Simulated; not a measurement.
# Structure search for GeBr₅

Computed with DFT PBE, scalar-relativistic, plane waves, PAW. All cells share a 420 eV cutoff and Γ-centred k meshes spaced at most about 0.3 Å⁻¹ (about 0.25 or finer for metals, 2π included). No spin polarisation.

Formation energies are uncorrected and refer to the elements' standard structures at the same level. The references include crystalline Br.

Temperature and zero-point effects are left out. Larger cells and other orderings weren't all tried, so the list isn't exhaustive. Weakly bound directions are ill-defined at this level, which has no dispersion term (P-62m, P6/mmm, R-3m, P4/mmm at 35.8 Å³/atom, P4/mmm at 38.7 Å³/atom), and this can change margins and order among such cells. In P-62m, P6/mmm, R-3m, P4/mmm at 35.8 Å³/atom, P4/mmm at 38.7 Å³/atom an odd number of electrons in the primitive cell allows no gap without spin; a larger cell or a magnetic state could open one. The reference form of Br is held partly by dispersion forces, which this level lacks.

Invented guesses were relaxed alike, and ends that match in structure were merged. ΔE counts from the first row. Coordination counts Br atoms around Ge (those within 1.25 times the shortest such distance or 1.15 times the sum of covalent radii; the shortest distance is added where it is long for a bond). The ends were matched against large subsets of the Crystallography Open Database and the Materials Project, so a missing match doesn't prove that a structure is unreported.

| # | reached from | type and space group | atoms | Å³/atom | coordination | ΔE (meV/atom) | gap on mesh (eV) | in databases |
| --- | --- | --- | --- | --- | --- | --- | --- | --- |
| 1 | Mg5Ag type (P-62m) | P-62m (No. 189) | 6 | 42.6 | Ge 6 | 0 | 0.00 | no match |
| 2 | LaPd5 type (P6/mmm) | P6/mmm (No. 191) | 6 | 40.4 | Ge 6 from 3.2 Å | 228 | 0.00 | no match |
| 3 | random cell | R-3m (No. 166) | 6 | 50.2 | Ge 6 from 3.1 Å | 250 | 0.00 | no match |
| 4 | random cell | P4/mmm (No. 123) | 6 | 35.8 | Ge 4 from 2.9 Å | 357 | 0.00 | no match |
| 5 | random cell | P4/mmm (No. 123) | 6 | 38.7 | Ge 8 from 4.2 Å | 436 | 0.00 | no match |

The lowest: Space group P-62m (No. 189), hexagonal, a = 9.667 Å, c = 3.158 Å. Ge is surrounded by 6 Br at 2.60 Å and 2 Ge at 3.16 Å; Br on a site of symmetry -6 is surrounded by 2 Br at 3.16 Å; Br on a site of symmetry m2m is surrounded by 2 Ge at 2.60 Å. Its energy over the elements is −0.03 eV/atom. The formation energy is too near zero to say whether this cell lies below the elements. An observed structure of this formula, if there is one, may be missing.

```cif
data_structure
_symmetry_space_group_name_H-M 'P 1'
_symmetry_Int_Tables_number 1
_cell_length_a 9.6665
_cell_length_b 9.6665
_cell_length_c 3.1581
_cell_angle_alpha 90.000
_cell_angle_beta 90.000
_cell_angle_gamma 120.000
_cell_volume 255.56
loop_
_atom_site_label
_atom_site_type_symbol
_atom_site_fract_x
_atom_site_fract_y
_atom_site_fract_z
_atom_site_occupancy
Ge1 Ge 0.00000 0.00000 0.00000 1
Br1 Br 0.66667 0.33333 0.00000 1
Br2 Br 0.21365 0.00000 0.50000 1
Br3 Br 0.78635 0.78635 0.50000 1
Br4 Br 0.00000 0.21365 0.50000 1
Br5 Br 0.33333 0.66667 0.00000 1
```

The second: Space group P6/mmm (No. 191), hexagonal, a = 5.545 Å, c = 9.111 Å. Ge is surrounded by 6 Br at 3.20 Å; Br on a site of symmetry mmm is surrounded by 4 Br at 2.77 Å; Br on a site of symmetry -6m2 is surrounded by 3 Ge at 3.20 Å and 3 Br at 3.20 Å. Counting Br atoms around Ge, the first has Ge 6 and the second has Ge 6 from 3.2 Å. Shaken at random and relaxed again, row 1 came back. Cells without such a test can be saddle points.

```yaml
crystal:
  lattice:
    - [5.54476, 0.00000, 0.00000]
    - [-2.77238, 4.80190, 0.00000]
    - [0.00000, 0.00000, 9.11143]
  atoms:
    - { symbol: Ge, position: [0.00000, 0.00000, 0.00000] }
    - { symbol: Br, position: [0.00000, 0.50000, 0.50000] }
    - { symbol: Br, position: [0.33333, 0.66667, 0.00000] }
    - { symbol: Br, position: [0.66667, 0.33333, 0.00000] }
    - { symbol: Br, position: [0.50000, 0.00000, 0.50000] }
    - { symbol: Br, position: [0.50000, 0.50000, 0.50000] }
```

Some candidate types were left out of the draw beforehand, so a known form may be missing.
